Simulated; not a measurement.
**Single point on Ga₃H**

System: generated Ga₃H in the ReO3 structure, strained and with atoms displaced, expanded.

Full-potential LAPW; functional PBE; scalar relativity, no spin–orbit coupling, cores by Dirac's equation, point nucleus. Sampling: 2×2×2 (half-step shift) mesh with 0.15 eV Fermi–Dirac smearing (a coarse mesh, not converged over the zone). For a metal, stress, forces and moments on so few k-points can be far from the converged ones. The run is spin-unpolarised.

```
CELL_PARAMETERS angstrom
4.41122 -0.03825 0.03518
-0.03825 4.56708 0.00646
0.03518 0.00646 4.45620
ATOMIC_POSITIONS crystal
H 0.16765 0.95529 0.65662
Ga 0.57292 0.99394 0.64842
Ga 0.11381 0.46634 0.63861
Ga 0.09074 0.99899 0.14994
```

Problem. What forces and pressure does this calculation give?

Solution. 
Forces (eV/Å): H1 (-0.327, -0.094, -0.025); Ga2 (0.732, -0.022, 0.104); Ga3 (-0.004, 0.106, -0.085); Ga4 (-0.401, 0.011, 0.006).

Stress (GPa; xx, yy, zz, yz, xz, xy; compression positive): -2.23, -3.65, -3.25, 0.70, 2.65, -1.77.

```
Pressure      : -3.04 GPa
Largest force : 0.740 eV/Å
```

All-electron DFT: GaH3

This is artificial GaH3 in the Cu3Au structure, strained and with atoms displaced, one atom being moved towards a neighbour.

PBE, all-electron PAW with datasets made for this cell, scalar relativity, no spin–orbit coupling, cores by Dirac's equation, point nucleus. Sampling: 3×3×3 Γ-centred mesh with 0.15 eV Fermi–Dirac smearing (a coarse mesh, not converged over the zone). For a metal, stress, forces and moments on so few k-points can be far from the converged ones. Spin-restricted. Atoms are numbered as listed.

```xyz
4
Lattice="3.0241 -0.0946 -0.0327 -0.0946 2.9952 0.0267 -0.0327 0.0267 3.1287" Properties=species:S:1:pos:R:3 pbc="T T T"
Ga    0.8306    0.5671    0.1227
H     0.6582    1.9904    1.5910
H     2.4199    0.4840    1.5998
H     2.0676    1.6442    0.0582
```

```
atom  Fx (eV/Å)  Fy (eV/Å)  Fz (eV/Å)
 Ga1     -0.719     -0.454      0.231
  H2     -0.067     -0.145     -0.019
  H3     -0.028     -0.094     -0.085
  H4      0.814      0.694     -0.127
```

Stress tensor (GPa, compression positive):
```
 7.67  4.81  0.44
 4.81  7.77 -1.33
 0.44 -1.33 -4.39
```

* All-electron free energy E − TS (its zero hangs on the relativistic scheme and nucleus): -52946.795 eV
* Pressure: 3.68 GPa
* Largest force: 1.077 eV/Å

**Single point on GaH₂**

This is model GaH₂ in the fluorite structure, strained and with atoms displaced.

All-electron LAPW; functional PBE; scalar relativity, no spin–orbit coupling, Dirac core shells, point nucleus. 3×3×3 Γ-centred k-points (coarse, not zone-converged), Fermi–Dirac occupations at kT = 0.15 eV. For a metal, stress, forces and moments on so few k-points can be far from the converged ones. The run is spin-unpolarised. The cell's electron count is odd, so a run with spin could end lower.

Extended XYZ with forces in eV/Å (pressure in GPa):

```xyz
3
Lattice="-2.3381 0.0843 2.3788 0.0410 2.4097 2.5042 -2.4490 2.3952 -0.0265" Properties=species:S:1:pos:R:3:forces:R:3 pbc="T T T" pressure=-1.66
Ga   -2.5301    2.4476    2.6397   -0.0176    0.0088    0.1014
H    -3.6193    3.6936    3.8085   -0.2091   -0.1795   -0.0674
H    -6.1569    6.0505    6.0984    0.2267    0.1708   -0.0340
```

Stress tensor (GPa, compression positive):
```
 0.23 -1.63 -0.76
-1.63 -3.57 -1.51
-0.76 -1.51 -1.65
```
